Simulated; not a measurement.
**Is this AlGa3O6 structure stable?**

It was reached by relaxing an invented guess, and it needn't be the stable form of this composition.

Theory: DFT PBE, scalar-relativistic, plane waves, PAW. Cutoff 420 eV, Γ-centred 8×8×4 mesh (10-atom cell), Gaussian smearing of 0.02 eV, no spin polarisation.

```
CELL_PARAMETERS angstrom
6.18391 -1.52647 0.00000
6.18391 1.52647 0.00000
-1.36056 0.00000 5.66050
ATOMIC_POSITIONS crystal
Al 0.08920 0.08920 0.79332
Ga 0.91033 0.91033 0.20479
Ga 0.65775 0.65775 0.31307
Ga 0.34290 0.34290 0.68512
O 0.83729 0.83729 0.89019
O 0.15924 0.15924 0.09957
O 0.51021 0.51021 0.74787
O 0.49590 0.49590 0.25995
O 0.17143 0.17143 0.57065
O 0.82575 0.82575 0.43548
```

Formation energies are uncorrected and refer to the elements' standard structures at the same level (O₂ as a molecule).

Q: These tests were run: energy against the elements; random kick, then relaxation without symmetry; phonons at Γ; elastic tensor. What do they show?

A:

```json
{"test": "energy against the elements", "result": "−2.095 eV/atom"}
{"test": "random kick, then relaxation without symmetry", "result": "returns"}
{"test": "phonons at Γ", "result": "lowest optical mode 112 cm⁻¹"}
{"test": "elastic tensor", "result": "least eigenvalue 43 GPa"}
```

It fails none of these tests. Whether a mixture of other phases lies lower isn't tested here. Phonons away from Γ weren't computed.

The kick test ran on a coarse mesh. The run for the phonons used an 8×8×4 k mesh. The run for the elastic tensor used an 8×8×4 k mesh.

Wall time of the runs, where recorded: PBE single point (10 atoms), 4.3 s; PBE cell relaxation (2 runs, 10 atoms), 15 to 39 s each; PBE phonon run, 8.7 min. They ran on 4 threads of Intel Xeon 6975P-C (Granite Rapids). Launch command: `dft run input.yaml --threads 4 --pin off --max-ram 8192MiB --backend cpu --events-out ev --progress --plain --runs-dir out`. This isn't a like-for-like benchmark. The hosts were shared, and the program was a development build.
